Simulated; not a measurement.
All numbers below come from DFT PBE, scalar-relativistic, plane waves, PAW. All cells share a 420 eV cutoff and Γ-centred k meshes spaced at most about 0.3 Å⁻¹ (about 0.25 or finer for metals, 2π included). No spin polarisation.

These are static total energies at zero pressure.

Compare these two cells of Ga4TeO, each relaxed at this level.

A.

```xyz
6
Lattice="2.8166 -5.0821 0.0000 2.8166 5.0821 0.0000 0.0000 0.0000 4.6109" Properties=species:S:1:pos:R:3 pbc="T T T"
Ga    2.8166    1.7915    0.0000
Ga    2.8166   -1.7915    0.0000
Ga    1.4083    2.5410    2.3055
Ga    1.4083   -2.5410    2.3055
Te    0.0000    0.0000    2.3055
O     2.8166    0.0000    0.0000
```

B.

```xyz
6
Lattice="3.3554 -3.5331 0.0000 3.3554 3.5331 0.0000 -0.7746 0.0000 5.8398" Properties=species:S:1:pos:R:3 pbc="T T T"
Ga    3.0787    2.2172    4.8379
Ga    3.0787   -2.2172    4.8379
Ga    2.0646    1.9452    1.1314
Ga    2.0646   -1.9452    1.1314
Te    2.1372    0.0000    3.2610
O     5.4464    0.0000    2.0634
```

Question: Which form is favoured at zero pressure, and by what margin per atom?

Answer: B is lower, by 45 meV/atom. A has space group Cmmm (No. 65), 22.0 Å³/atom and no gap on its mesh; B has space group Cm (No. 8), 23.1 Å³/atom and no gap. Counting O or Te atoms around Ga (for each partner element, those within 1.25 times its shortest distance or 1.15 times the sum of covalent radii, where it is the nearest in units of that sum or under 1.3; a plus sign parts groups by distance over the sum of covalent radii; a slash parts the counts of unlike sites), A has Ga 1/2 and B has Ga 1+1/2. The lower one is the more open, so pressure narrows the difference. In A, around Ga on a site of symmetry m2m lie 1 O at 1.79 Å and 4 Ga at 2.80 Å; around Te lie 4 Ga at 2.91 Å; O is surrounded by 2 Ga at 1.79 Å; 1 more site not described. In B, Ga on its first site has 3 Ga at 2.63–2.80 Å, 1 Te at 2.88 Å and 1 Te at 3.17 Å; Te has 4 Ga at 2.88–2.89 Å, 2 Ga at 3.17 Å and 4 O at 3.52–3.73 Å; around O lie 2 Ga at 1.84 Å, 2 Ga at 3.23 Å and 4 Te at 3.52–3.73 Å; 1 more site not described. Both come from invented guesses. The lowest form computed isn't among them: it has space group P1 (No. 1), 23.1 Å³/atom and lies 131 meV/atom below the best shown.

These runs have no spin–orbit coupling, which can matter for Te. Cells relaxed within their symmetry can be saddle points. Some structure types and database cells were kept out of the candidates from the start, so a known form may be missing.
